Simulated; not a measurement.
Theory: DFT PBE, scalar-relativistic, plane waves, PAW. Settings: cutoff 420 eV, Γ-centred meshes spaced at most about 0.3 Å⁻¹, and about 0.25 Å⁻¹ or finer for metals (2π included), Gaussian smearing. No spin polarisation.

These are static total energies at zero pressure.

Compare these two cells of Hf2Br, each relaxed at this level.

A.

```
CELL_PARAMETERS angstrom
5.19051 0.00000 0.00000
-2.59525 4.49511 0.00000
0.00000 0.00000 3.07207
ATOMIC_POSITIONS crystal
Hf 0.33333 0.66667 0.50000
Hf 0.66667 0.33333 0.50000
Br 0.00000 0.00000 0.00000
```

B.

```
CELL_PARAMETERS angstrom
3.34391 0.00000 0.00000
-1.67196 2.89591 0.00000
0.00000 0.00000 15.78191
ATOMIC_POSITIONS crystal
Hf 0.66667 0.33333 0.23407
Hf 0.33333 0.66667 0.08124
Hf 0.33333 0.66667 0.76593
Hf 0.66667 0.33333 0.91876
Br 0.33333 0.66667 0.35920
Br 0.66667 0.33333 0.64080
```

Question: Which form is favoured at zero pressure, and by what margin per atom?

Answer: B is lower, by 1.26 eV/atom. A has space group P6/mmm (No. 191), 23.9 Å³/atom and no gap on its mesh; B has space group P-3m1 (No. 164), 25.5 Å³/atom and no gap. Counting Br atoms around Hf (those within 1.25 times the shortest such distance or 1.15 times the sum of covalent radii, 1.27 where that leaves under three; the shortest distance is added where it exceeds 1.18 times the sum of covalent radii; a slash parts the counts of unlike sites), A has Hf 6 and B has Hf 1 from 4.4 Å/3. In A, Hf is surrounded by 5 Hf at 3.00–3.07 Å and 6 Br at 3.37 Å; around Br lie 2 Br at 3.07 Å and 12 Hf at 3.37 Å. In B, around Hf on its first site lie 3 Br at 2.76 Å, 3 Hf at 3.09 Å and 6 Hf at 3.34 Å; Hf on its second site has 12 Hf at 3.09–3.34 Å; Br has 3 Hf at 2.76 Å and 6 Br at 3.34 Å. Both come from invented guesses. The lowest form computed isn't among them: it has space group P-3m1 (No. 164), 25.8 Å³/atom and lies 27 meV/atom below the best shown.

Spin–orbit coupling, which can matter for Hf, is left out. In P6/mmm an odd number of electrons in the primitive cell allows no gap without spin; a larger cell or a magnetic state could open one. A magnetic state wasn't ruled out in cells without spin, among them P6/mmm. Cells relaxed within their symmetry can be saddle points. Some types were kept out of the candidates beforehand, so the set may lack a known form.
